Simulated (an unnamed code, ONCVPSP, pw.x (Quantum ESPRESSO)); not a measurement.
## hafnium (Hf): does the ONCV potential hold in the solid?

hafnium (Hf), optimised norm-conserving Vanderbilt (ONCV), made with ONCVPSP 4.0.1.1 (patched build) (LDA (Perdew-Wang 92), scalar-relativistic). Core [Kr] 4d10 4f14, reference 5s2 5p6 5d2 6s2. Waves: 5s+6s: rc 1.96 bohr, ncon 3, nbas 6, qcut 4.5 1/bohr, 2 projectors; 5p: rc 1.82 bohr, ncon 5, nbas 9, qcut 6.6 1/bohr, 2 projectors, debl 2.7 Ha; 5d: rc 2.98 bohr, ncon 5, nbas 9, qcut 4.4 1/bohr, 2 projectors, debl 3.6 Ha. Local part: polynomial inside 1.72 bohr (lpopt 5, dvloc0 0 Ha). Core correction: Teter function fitted to the true core (icmod 2), fcfact 0.45.

Atomic tests: cutoffs needed: 17 Ha and 23 Ha (the cutoffs (Ha) at which the residual kinetic energy of the hardest occupied pseudo-wave falls to 1 and 0.1 mHa per electron); ghost test: no bound ghost flagged; no localised positive-energy state flagged; configuration tests: 1 of 4 tests not solved or not reliable.

Crystal test: fcc Hf in pw.x 7.5, no spin, 13³ k-points, Fermi–Dirac smearing 0.01 Ry, cutoffs 55/220 Ry. The reference is all-electron LAPW (unnamed code) with the same functional, mesh and smearing; V0 and B0 come from Birch–Murnaghan fits to the pressures at five volumes. Errors are pseudo minus all-electron; Δ is the rms difference of the E(V) curves that follow from these fits, minima aligned, over ±6 % about the mean V0. Mesh and smearing are coarse, so the numbers serve the comparison and aren't converged zero-temperature values; the lattice is a test structure that the element need not adopt.

All-electron: a0 = 4.367 Å (V0 = 20.82 Å³/atom), B0 = 114.6 GPa.

Q: How far does the potential miss the all-electron equation of state?

A: mean pressure error (GPa): -2.47; a0 (Å): 4.335; a0 error (%): -0.74; B0 error (%): -3.6; Δ (meV/atom): 11.5. This is a poor potential for the solid. Atomic configuration tests: 1 of 4 tests not solved or not reliable.

```
V (Å³/atom)  P all-electron (GPa)  P pseudo (GPa)
     19.718                  6.82            3.71
     20.237                  3.42            0.68
     20.756                  0.36           -2.06
     21.275                 -2.39           -4.55
     21.794                 -4.85           -6.78
```

Q: At the middle volume, how do free energy and pressure move when the wave cutoff is lowered (ecutrho kept at four times it)?

A:

| cutoff (Ry) | shift of F (meV/atom) | shift of P (GPa) |
| --- | --- | --- |
| 25 | +507.1 | -4.17 |
| 33 | +180.2 | -5.85 |
| 44 | +7.5 | -0.51 |

The run at the middle volume (84 k-points, 6 iterations) took about 20 s on one core of a shared host (Neoverse-N1, 64 threads, 124 GiB, load 51).
